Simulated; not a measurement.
## Gd2SO2 in the Ce2O2S-type structure

Level of theory: DFT, r²SCAN, scalar-relativistic, collinear spin; plane waves to 500 eV with PAW datasets, 8×8×4 k-mesh, Gaussian smearing of 0.05 eV; PAW files: the program's generated set soft_2.

```
Gd O S
1.0
     3.85378    0.00000    0.00000
    -1.92689    3.33747    0.00000
     0.00000    0.00000    6.67011
Gd O S
2 2 1
Cartesian
  0.0000 2.2250 1.8786
  1.9269 1.1125 4.7915
  0.0000 2.2250 4.1942
  1.9269 1.1125 2.4759
  0.0000 0.0000 0.0000
```

The start was a prototype's sites filled with these elements; the Crystallography Open Database holds the compound in this structure.

Magnetic state: ferromagnetic, site spin moments Gd 6.86 μB.

Elastic constants come from the stress of slightly strained cells with relaxed atoms, in GPa, Voigt order xx, yy, zz, yz, xz, xy in the Cartesian frame of the vectors above.

Question: Give the elastic tensor.

Answer: 
```
203  89  78   3   0   0
 89 203  78  -3   0   0
 78  78 198   0   0   0
  3  -3   0  77   0   0
  0   0   0   0  77   3
  0   0   0   0   3  57
```

Question: Is the crystal mechanically stable, and what are its polycrystalline moduli?

Answer: Stable against homogeneous strain: the smallest eigenvalue of the tensor is 57 GPa. Hill averages: K = 121 GPa, G = 66 GPa, E = 167 GPa, ν = 0.27.

The equation of state, an independent route, gives B0 = 121 GPa; its match is the Reuss value, 121 GPa, which holds for uniform pressure.

Cost: 11 min on 4 threads of Arm Neoverse V1, on a shared host, peak memory 1.3 GiB.

For elements this heavy, spin–orbit coupling would shift levels and gaps; it isn't included here. Site moments are of spin, integrated over atomic spheres.
